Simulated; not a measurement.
Computed with DFT PBE, scalar-relativistic, plane waves, PAW. All cells share a 420 eV cutoff and Γ-centred k meshes spaced at most about 0.3 Å⁻¹ (about 0.25 or finer for metals, 2π included). No spin polarisation.

These are static total energies at zero pressure.

Compare these two cells of Ag₃F, each relaxed at this level.

1.

```xyz
8
Lattice="5.7973 0.0000 0.0000 -2.8986 5.0206 0.0000 0.0000 0.0000 4.5675" Properties=species:S:1:pos:R:3 pbc="T T T"
Ag    1.4566    0.8410    3.4256
Ag    4.3407    0.8410    3.4256
Ag    2.8986    3.3387    3.4256
Ag    1.4421    4.1796    1.1419
Ag   -1.4421    4.1796    1.1419
Ag    0.0000    1.6819    1.1419
F     2.8986    1.6735    1.1419
F     0.0000    3.3471    3.4256
```

2.

```xyz
4
Lattice="4.0522 0.0000 0.0000 0.0000 4.0522 0.0000 0.0000 0.0000 4.0522" Properties=species:S:1:pos:R:3 pbc="T T T"
Ag    0.0000    2.0261    2.0261
Ag    2.0261    0.0000    2.0261
Ag    2.0261    2.0261    0.0000
F     0.0000    0.0000    0.0000
```

Problem. Which would you expect to be lower, and how large is the difference?

Solution. Cell 2 is lower, by 18 meV/atom. Cell 1 has space group P6_3/mmc (No. 194), 16.6 Å³/atom and no gap on its mesh; cell 2 has space group Pm-3m (No. 221), 16.6 Å³/atom and no gap. Counting Ag atoms around F (those within 1.25 times the shortest such distance or 1.15 times the sum of covalent radii; the shortest distance is added where it is long for a bond), cell 1 has F 12 from 2.8 Å and cell 2 has F 12 from 2.9 Å. In cell 1, around Ag lie 4 F at 2.83–2.90 Å and 8 Ag at 2.84–2.91 Å; F has 12 Ag at 2.83–2.90 Å. In cell 2, Ag has 4 F at 2.87 Å and 8 Ag at 2.87 Å; F is surrounded by 12 Ag at 2.87 Å (long contacts). Origin: cell 1, reached from a Materials Project cell; cell 2, invented. The lowest form computed isn't among them: it has space group R-3c (No. 167), 17.5 Å³/atom and lies 32 meV/atom below the best shown.

The k mesh leaves some 4 meV/atom of noise in the energy of each metallic cell. A magnetic state wasn't ruled out in cells without spin, among them P6_3/mmc, Pm-3m. Cells relaxed within their symmetry can be saddle points. Some types were kept out of the candidates beforehand, so the set may lack a known form.
